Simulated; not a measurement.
Method: DFT PBE, scalar-relativistic, plane waves, PAW. Settings: cutoff 420 eV, Γ-centred meshes spaced at most about 0.3 Å⁻¹ (2π included), Gaussian smearing. No spin polarisation.

Temperature and zero-point effects are left out.

Question: Which of these relaxed structures of Be2S3 is the lowest in energy?
A.

Space group Cc (No. 9). a = 12.426 Å, b = 5.525 Å, c = 6.865 Å, α = 90.00°, β = 115.72°, γ = 90.00°
```json
{"atom": "Be", "site": "4a", "symmetry": "1", "x": "0.5172", "y": "0.0486", "z": "0.5423"}
{"atom": "Be", "site": "4a", "symmetry": "1", "x": "0.7778", "y": "0.0413", "z": "0.9895"}
{"atom": "S", "site": "4a", "symmetry": "1", "x": "0.6916", "y": "0.9518", "z": "0.6782"}
{"atom": "S", "site": "4a", "symmetry": "1", "x": "0.9148", "y": "0.4945", "z": "0.7155"}
{"atom": "S", "site": "4a", "symmetry": "1", "x": "0.9548", "y": "0.8533", "z": "0.6513"}
```

B.

Space group Cmc2_1 (No. 36). a = 8.400 Å, b = 6.724 Å, c = 5.933 Å, α = 90.00°, β = 90.00°, γ = 90.00°
| atom | site | symmetry | x | y | z |
| --- | --- | --- | --- | --- | --- |
| Be | 4a | m.. | 0.5000 | 0.1389 | 0.7684 |
| Be | 4a | m.. | 0.5000 | 0.6065 | 0.7420 |
| S | 4a | m.. | 0.5000 | 0.8675 | 0.9234 |
| S | 8b | 1 | 0.8651 | 0.8694 | 0.9216 |

Answer: A. The other, B, lies 42 meV/atom higher. Counting S atoms around Be (those within 1.25 times the shortest such distance or 1.15 times the sum of covalent radii, 1.27 where that leaves under three; a slash parts the counts of unlike sites): A has Be 3/4; B has Be 4/5. A and B both hold S–S pairs. Both come from invented guesses. The lowest form computed isn't among them: it has space group C2 (No. 5), 16.0 Å³/atom and lies 43 meV/atom below the best shown.

Weakly bound directions are ill-defined at this level, which has no dispersion term (Cmc2_1), and this can change margins and order among such cells. Cells relaxed within their symmetry can be saddle points. Some types were kept out of the candidates beforehand, so the set may lack a known form.
